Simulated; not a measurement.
The cell is an ordered 4-atom cell of MgZnO2 on the rocksalt lattice (P4/mmm); cell and atoms were relaxed with r2SCAN. The symmetry is P4/mmm (No. 123, tetragonal); a = 2.999 Å, c = 4.234 Å in the conventional setting, 9.52 Å³ an atom. Mg has 6 O at 2.12 Å; O has 2 Mg at 2.12 Å and 4 Zn at 2.12 Å; Zn has 6 O at 2.12 Å; O has 2 Zn at 2.12 Å and 4 Mg at 2.12 Å.

```xyz
4
Lattice="2.9993 0.0000 0.0000 0.0000 2.9993 0.0000 0.0000 0.0000 4.2340" Properties=species:S:1:pos:R:3 pbc="T T T"
Mg    0.0000    0.0000    0.0000
O     0.0000    0.0000    2.1170
Zn    1.4997    1.4997    2.1170
O     1.4997    1.4997    0.0000
```

The questions ask for values computed with an electronic-structure code on this geometry. Note: simulated data, non-magnetic, for a generated structure that need not be the stable one.

Given (8×8×6 mesh): With PBE the valence top lies at R and the conduction bottom at Γ, 1.66 eV higher; the smallest vertical gap, at Γ, is 2.96 eV.

Question: How does the gap change from PBE to r2SCAN (8×8×6)?

Answer: The r2SCAN gap is indirect, 2.34 eV (R to Γ), below the direct gap of 3.70 eV at Γ. The gap differs by +0.68 eV from PBE's.

Question: What does HSE06 give for the gap (6×6×4 mesh)?

Answer: The HSE06 gap is indirect, 3.50 eV (R to Γ), below the direct gap of 4.70 eV at Γ. The gap differs by +1.84 eV from PBE's.

Question: How does the gap change from PBE to PBE0 (6×6×4)?

Answer: With PBE0 the valence top lies at R and the conduction bottom at Γ, 4.21 eV higher; the smallest vertical gap, at Γ, is 5.41 eV. The gap differs by +2.55 eV from PBE's.

Question: Roughly how does the cost of the HSE06 run (6×6×4) compare with r2SCAN's (8×8×6)?

Answer: About 9 times as much (100 core-seconds against 11 core-seconds, on 2 threads of Arm Neoverse V1, with other jobs on the host).

Question: What are ε∞ and the Born charges with r2SCAN?

Answer: The electronic dielectric tensor ε∞ is 3.87 along x and y, 3.88 along z. Born charges, averaged over directions: Mg +2.02, O -2.27 to -2.11, Zn +2.37 e.

Question: Going by these computed values, what does each step up buy?

Answer: r2SCAN covers 37 % of the step from PBE to HSE06, while HSE06 needs about 9 times r2SCAN's cost (on a coarser mesh). All these functionals give a gap of the same kind, indirect.

The meshes of the hybrids are coarse, so their gaps aren't converged to the digits shown.
